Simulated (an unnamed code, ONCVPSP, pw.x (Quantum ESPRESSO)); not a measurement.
**Sb (Z = 51): does the ONCV potential hold in the solid?**

- Element: Sb
- Generator: ONCVPSP 4.0.1.1 (patched build)
- Type: optimised norm-conserving Vanderbilt (ONCV)
- Functional: PBE
- Relativity: scalar-relativistic
- Frozen core: [Ar] 3d10
- Valence charge: 23
- Reference configuration: 4s2 4p6 4d10 5s1 5p4
- Partial waves: 4s+5s: rc 1.10 bohr, ncon 4, nbas 9, qcut 10.5 1/bohr, 2 projectors; 4p+5p: rc 1.25 bohr, ncon 5, nbas 9, qcut 9.7 1/bohr, 2 projectors; 4d: rc 1.40 bohr, ncon 3, nbas 8, qcut 13.5 1/bohr, 2 projectors, debl 1 Ha
- Local potential: polynomial inside 0.75 bohr (lpopt 5, dvloc0 6 Ha)
- Core correction: none

In the d channel the program set the typed energies aside and used -1.283, 0.250 Ha.

Atomic tests: cutoffs needed: 48 Ha and 68 Ha (the cutoffs (Ha) at which the residual kinetic energy of the hardest occupied pseudo-wave falls to 1 and 0.1 mHa per electron); ghost test: no bound ghost flagged; GHOST(+) flagged for s at 226.5 eV; largest excitation error: -95 meV (all-electron minus pseudo) for 4s1 4p6 4d10 5s2 5p3, out of 4 test configurations.

Crystal test: fcc Sb in pw.x 7.5, no spin, 12³ k-points, Fermi–Dirac smearing 0.01 Ry, cutoffs 160/640 Ry. The reference is all-electron LAPW (unnamed code) with the same functional, mesh and smearing; V0 and B0 come from Birch–Murnaghan fits to the pressures at five volumes. Errors are pseudo minus all-electron; Δ is the rms difference of the E(V) curves that follow from these fits, minima aligned, over ±6 % about the mean V0. Mesh and smearing are coarse, so the numbers serve the comparison and aren't converged zero-temperature values; the lattice is a test structure that the element need not adopt.

All-electron: a0 = 4.797 Å (V0 = 27.60 Å³/atom), B0 = 57.8 GPa.

Question: How far does the potential miss the all-electron equation of state?

Answer: mean pressure error (GPa): +0.13; a0 (Å): 4.800; a0 error (%): +0.07; B0 error (%): +0.6; Δ (meV/atom): 0.8.

```json
{"V (Å³/atom)": "26.216", "P all-electron (GPa)": "3.31", "P pseudo (GPa)": "3.51"}
{"V (Å³/atom)": "26.906", "P all-electron (GPa)": "1.55", "P pseudo (GPa)": "1.69"}
{"V (Å³/atom)": "27.596", "P all-electron (GPa)": "-0.00", "P pseudo (GPa)": "0.12"}
{"V (Å³/atom)": "28.286", "P all-electron (GPa)": "-1.35", "P pseudo (GPa)": "-1.25"}
{"V (Å³/atom)": "28.976", "P all-electron (GPa)": "-2.54", "P pseudo (GPa)": "-2.44"}
```

Question: At the middle volume, how do free energy and pressure move when the wave cutoff is lowered (ecutrho kept at four times it)?

Answer:

| cutoff (Ry) | shift of F (meV/atom) | shift of P (GPa) |
| --- | --- | --- |
| 72 | +4310.7 | -124.69 |
| 96 | +269.8 | -12.51 |
| 128 | +9.3 | -0.39 |

The run at the middle volume (72 k-points, 8 iterations) took about 6.6 min on one core of a shared host (Neoverse-N1, 64 threads, 124 GiB, load 58).
